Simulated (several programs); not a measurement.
GeBr2 (1T monolayer) from semi-empirical methods to plane-wave DFT

GeBr2 (1T monolayer), relaxed with r2SCAN in the unnamed code, was computed with several methods. The sheet's in-plane cell has a = 4.026 Å, b = 4.026 Å (γ = 120.0°), and its outermost atoms lie 3.21 Å apart along the normal. Around Ge lie 6 Br at 2.82 Å; around Br lie 3 Ge at 2.82 Å. These are computed values for a spin-unpolarised cell that may be hypothetical; none is a measurement.

```yaml
crystal:
  lattice:
    - [4.02635, 0.00000, 0.00000]
    - [-2.01317, 3.48692, 0.00000]
    - [0.00000, 0.00000, 29.51580]
  atoms:
    - { symbol: Ge, position: [0.00000, 0.00000, 0.30492] }
    - { symbol: Br, position: [0.33333, 0.66667, 0.35930] }
    - { symbol: Br, position: [0.66667, 0.33333, 0.25054] }
```
Periodic in the plane only; c spans the vacuum.

Gaps and times are for a single point on this cell. Times are rough, from shared hosts (AMD EPYC 7R13 Processor; Arm Neoverse V2; NVIDIA H100 80GB HBM3), and each method has its own mesh and cell size. PM6 (MOPAC), PM7 (MOPAC), GFN1-xTB (tblite), GFN2-xTB (tblite) treat a cluster of cells at its zone centre, which samples few k points: where these miss a band edge, the gap comes out too large for that reason alone. Gaps from k meshes are read at a limited set of points (mesh, symmetry points, PBE's band edges), so each method's own least gap may be somewhat smaller. xTB and the PM methods were fitted mostly to molecules, and can miss a solid's gap by electronvolts. Minimal bases can be far off for gaps. Times of the plane-wave ladder aren't listed, since it ran on unlike processors and cards. GLLB-SC's gap includes the derivative discontinuity. d marks a direct gap, i an indirect one (no mark: not told apart), a dash a value that wasn't computed or didn't pass its checks.

```json
{"method": "PM7 (MOPAC)", "kind": "semi-empirical", "gap (eV)": "7.32", "atoms computed": "cluster", "processor time": "–"}
{"method": "GFN1-xTB (tblite)", "kind": "tight binding", "gap (eV)": "1.97", "atoms computed": "cluster", "processor time": "–"}
{"method": "GFN2-xTB (tblite)", "kind": "tight binding", "gap (eV)": "3.77", "atoms computed": "cluster", "processor time": "–"}
{"method": "PM6 (MOPAC)", "kind": "semi-empirical", "gap (eV)": "6.46", "atoms computed": "cluster", "processor time": "–"}
{"method": "light PBE (260 eV and a coarse mesh)", "kind": "light plane-wave", "gap (eV)": "2.35 i", "atoms computed": "3", "processor time": "2.4 s"}
{"method": "PBE/single zeta (GPAW)", "kind": "small basis", "gap (eV)": "2.19 i", "atoms computed": "3", "processor time": "–"}
{"method": "LDA", "kind": "semilocal", "gap (eV)": "2.19 i", "atoms computed": "3", "processor time": "–"}
{"method": "PBE", "kind": "semilocal", "gap (eV)": "2.33 i", "atoms computed": "3", "processor time": "–"}
{"method": "r2SCAN", "kind": "semilocal", "gap (eV)": "2.66 i", "atoms computed": "3", "processor time": "–"}
{"method": "PBE+SOC", "kind": "semilocal", "gap (eV)": "2.30 i", "atoms computed": "3", "processor time": "–"}
{"method": "Hartree-Fock", "kind": "exact exchange", "gap (eV)": "8.85 i", "atoms computed": "3", "processor time": "–"}
{"method": "GLLB-SC (GPAW)", "kind": "model potential", "gap (eV)": "3.91", "atoms computed": "3", "processor time": "–"}
{"method": "LC-ωPBE", "kind": "hybrid", "gap (eV)": "7.80 i", "atoms computed": "3", "processor time": "–"}
{"method": "HSE06+SOC", "kind": "hybrid", "gap (eV)": "3.10 i", "atoms computed": "3", "processor time": "–"}
{"method": "PBE0", "kind": "hybrid", "gap (eV)": "3.82 i", "atoms computed": "3", "processor time": "–"}
{"method": "HSE06", "kind": "hybrid", "gap (eV)": "3.13 i", "atoms computed": "3", "processor time": "–"}
```

Against HSE06 (3.13 eV) and with closed or daggered gaps left aside, the nearest gap at the points sampled is that of HSE06+SOC (-0.03 eV) and the farthest that of Hartree-Fock (+5.72 eV). HSE06 is only a yardstick of convenience, and nearness to it can be luck.

Only the rows marked +SOC include spin-orbit coupling.
